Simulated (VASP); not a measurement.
# From an unnamed-code input to VASP: BP (strained wurtzite)

Unnamed-code input

```yaml
crystal:
  lattice:
    - [3.1908130448, 0.0, 0.0]
    - [-1.5954065224, 2.7633251555, 0.0]
    - [0.0, 0.0, 5.4012790349]
  atoms:
    - { symbol: B, position: [0.3333333333, 0.6666666667, 0.0009085066] }
    - { symbol: B, position: [0.6666666667, 0.3333333333, 0.5009085066] }
    - { symbol: P, position: [0.3333333333, 0.6666666667, 0.3740914934] }
    - { symbol: P, position: [0.6666666667, 0.3333333333, 0.8740914934] }
kpoints:
  mp_grid: { grid: [12, 12, 6] }
  band_path:
    path:
      - [0.0, 0.0, 0.0]
      - [0.5, 0.0, 0.0]
      - [0.3333333333, 0.3333333333, 0.0]
      - [0.0, 0.0, 0.5]
      - [0.5, 0.0, 0.5]
      - [0.3333333333, 0.3333333333, 0.5]
    npoints: 1
hamiltonian:
  xc: pbe
scf:
  occupations: { method: fermi_dirac, width: 0.02 }
  n_extra_bands: 5
output:
  forces: true
  stress: true
  eigenvalues: true
```

Question: Write VASP inputs for this cell and level of theory.

Answer: 

INCAR

```
IBRION = -1
NBANDS = 16
GGA = PE
ISIF = 2
ENCUT = 520
NELM = 120
SIGMA = 0.02
LASPH = .TRUE.
EDIFF = 1E-7
NSW = 0
LREAL = .FALSE.
LELF = .TRUE.
ISMEAR = -1
PREC = Accurate
LWAVE = .FALSE.
LCHARG = .TRUE.
```

KPOINTS

```
KPOINTS created by Atomic Simulation Environment
0
Gamma
12 12 6
0 0 0
```

KPOINTS_OPT

```
special points
6
Reciprocal
0.0000000000 0.0000000000 0.0000000000 1
0.5000000000 0.0000000000 0.0000000000 1
0.3333333333 0.3333333333 0.0000000000 1
0.0000000000 0.0000000000 0.5000000000 1
0.5000000000 0.0000000000 0.5000000000 1
0.3333333333 0.3333333333 0.5000000000 1
```

POSCAR

```
B  P
 1.0000000000000000
     3.1908130447863896    0.0000000000000000    0.0000000000000000
    -1.5954065223931948    2.7633251555117870    0.0000000000000000
     0.0000000000000000    0.0000000000000000    5.4012790348999999
 B   P
   2   2
Cartesian
 -0.0000000000000001  1.8422167703411909  0.0049070977549463
  1.5954065223931944  0.9211083851705955  2.7055466152049461
 -0.0000000000000001  1.8422167703411909  2.0205725403325530
  1.5954065223931944  0.9211083851705955  4.7212120577825525
```

VASP ran with the recommended PBE PAW datasets (16 valence electrons in the cell). Other inputs would serve too.

```tsv
	unnamed code	VASP
gap between bands v and c	1.06 eV	1.06 eV
least direct gap	2.79 eV	2.79 eV
pressure	-1.9 GPa	-2.2 GPa
largest force	0.02 eV/Å	0.02 eV/Å
```

Each program uses its own PAW datasets. VASP's cell holds 16 valence electrons and the unnamed code's 16. The unnamed code's stress includes a Pulay correction; VASP's doesn't.

Run time: the PBE single point behind this (4 atoms in its input) needed 54 s of wall time on one MPI rank of Intel Xeon Platinum 8488C. Command: `mpirun -np 1 vasp_std`. The host was shared with other jobs.
